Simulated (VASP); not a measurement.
The system is Cr3B4.

```
Cr B
1.0
     4.20374    0.00000    0.00000
     0.00000    4.20374    0.00000
     0.00000    0.00000    4.20374
Cr B
3 4
Direct
  0.50000 0.00000 0.00000
  0.00000 0.50000 0.00000
  0.00000 0.00000 0.50000
  0.00000 0.50000 0.50000
  0.50000 0.00000 0.50000
  0.50000 0.50000 0.00000
  0.50000 0.50000 0.50000
```

The cell was built by a generator and needn't be a form met in nature.

| Item | Value |
| --- | --- |
| Program | VASP 6.6.1 |
| Task | relaxation of cell and atoms |
| Functional | PBE |
| Potentials or basis | VASP PAW PBE potentials, release 64 (Cr_pv, B) |
| Cutoff | 520 eV |
| k mesh | 4 × 4 × 4 |
| Occupations | gaussian, width 0.15 eV |
| Spin | collinear spin, ferromagnetic start |
| Starting moments | [3.0, 3.0, 3.0, 0.0, 0.0, 0.0, 0.0] μB |

At the start: pressure -15.1 GPa; volume 10.61 Å³/atom.

Question: Where does the relaxation end?

Answer: Over 3 steps the energy falls by 63.1 meV/atom and the volume is 9.45 Å³/atom (-10.9 %); space group Pm-3m (No. 221, to 0.05 Å); moment 1.87 μB per cell.

The path:
```csv
step,energy change (eV),largest force (eV/Å),pressure (GPa),volume (Å³)
1,0.0000,0.0000,-15.07,74.29
2,-0.4006,0.0000,6.91,64.06
3,-0.4418,0.0000,-0.19,66.17
```

Final structure:
```
CELL_PARAMETERS angstrom
4.04479 0.00000 0.00000
0.00000 4.04479 0.00000
0.00000 0.00000 4.04479
ATOMIC_POSITIONS crystal
Cr 0.50000 0.00000 0.00000
Cr 0.00000 0.50000 0.00000
Cr 0.00000 0.00000 0.50000
B 0.00000 0.50000 0.50000
B 0.50000 0.00000 0.50000
B 0.50000 0.50000 0.00000
B 0.50000 0.50000 0.50000
```

Caveat: the k mesh is coarse (spacing up to 0.37 Å⁻¹), so the values aren't converged.

The PBE cell relaxation behind this (7 atoms in its input) needed 28 s of wall time on 4 MPI ranks of Intel Xeon Platinum 8259CL (Skylake/Cascade Lake). The command was `mpirun -np 4 vasp_std > vasp.out`. The host was shared, so the time is rough.
